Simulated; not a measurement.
Elements on the sites of an ideal fcc lattice, at a guessed lattice constant:

```
CELL_PARAMETERS angstrom
-5.93428 3.95619 1.97809
5.93428 3.95619 -1.97809
-1.97809 -3.95619 -5.93428
ATOMIC_POSITIONS crystal
Cu 0.15000 0.05000 0.70000
Cu 0.00000 0.00000 0.00000
Cu 0.80000 0.60000 0.40000
Cu 0.50000 0.50000 0.00000
Pd 0.05000 0.35000 0.90000
Pd 0.10000 0.70000 0.80000
Pd 0.65000 0.55000 0.70000
Pd 0.35000 0.45000 0.30000
Ag 0.30000 0.10000 0.40000
Ag 0.40000 0.80000 0.20000
Ag 0.85000 0.95000 0.30000
Ag 0.95000 0.65000 0.10000
Os 0.55000 0.85000 0.90000
Os 0.60000 0.20000 0.80000
Os 0.45000 0.15000 0.10000
Os 0.90000 0.30000 0.20000
Au 0.20000 0.40000 0.60000
Au 0.25000 0.75000 0.50000
Au 0.70000 0.90000 0.60000
Au 0.75000 0.25000 0.50000
```

Cell and atoms were relaxed without symmetry on coarser meshes and computed once more. The calculation used an electronic-structure code, DFT PBE, scalar-relativistic, plane waves, PAW.

Settings: cutoff 420 eV, Γ-centred mesh 6×6×5 on the computed 20-atom cell, Gaussian smearing of 0.10 eV; no spin polarisation.

The relaxation ran on 2×2×2 (shifted) k points with a smearing of 0.1 eV, from sites shaken by 0.02 Å.

**Question.** What does the relaxation give?

**Answer.** A volume of 15.56 Å³/atom and no gap on the mesh. It lies 0.24 eV/atom above the elements' standard states (static lattices, no corrections for gases). The atoms leave their sites by 0.13 Å (root mean square) and 0.25 Å at most, and the cell stretches by up to 1.4 % at fixed volume.

```
CELL_PARAMETERS angstrom
-5.89521 3.95774 1.94182
5.95489 4.03909 -1.92547
-2.04215 -4.02559 -5.92098
ATOMIC_POSITIONS crystal
Cu 0.15289 0.05717 0.70841
Cu 0.00951 0.00652 0.00575
Cu 0.79472 0.58855 0.39451
Cu 0.48656 0.48875 0.98913
Pd 0.03860 0.33777 0.89274
Pd 0.10475 0.72928 0.80957
Pd 0.64546 0.55313 0.71789
Pd 0.34366 0.43160 0.28443
Ag 0.30033 0.10049 0.40077
Ag 0.39854 0.79101 0.18882
Ag 0.84918 0.93798 0.30311
Ag 0.94503 0.64411 0.09976
Os 0.57337 0.87194 0.90784
Os 0.58912 0.19525 0.82031
Os 0.46432 0.17328 0.08392
Os 0.87937 0.26540 0.17142
Au 0.19983 0.40621 0.60688
Au 0.24197 0.74686 0.49869
Au 0.71055 0.88802 0.60274
Au 0.74907 0.26479 0.50020
```

The final mesh leaves forces up to 0.26 eV/Å and stresses up to 0.4 GPa: the relaxation ran on a coarser mesh, so the cell's shape, its bonds and its energy belong partly to that mesh.

Spin-orbit coupling is left out, which matters for the bands of heavy elements. Spin polarisation was left out, and a magnetic state may lie lower.

Cost: 2 runs of about 26 core-minutes in all (earlier runs that led there not counted), on Arm Neoverse V2 (shared hosts).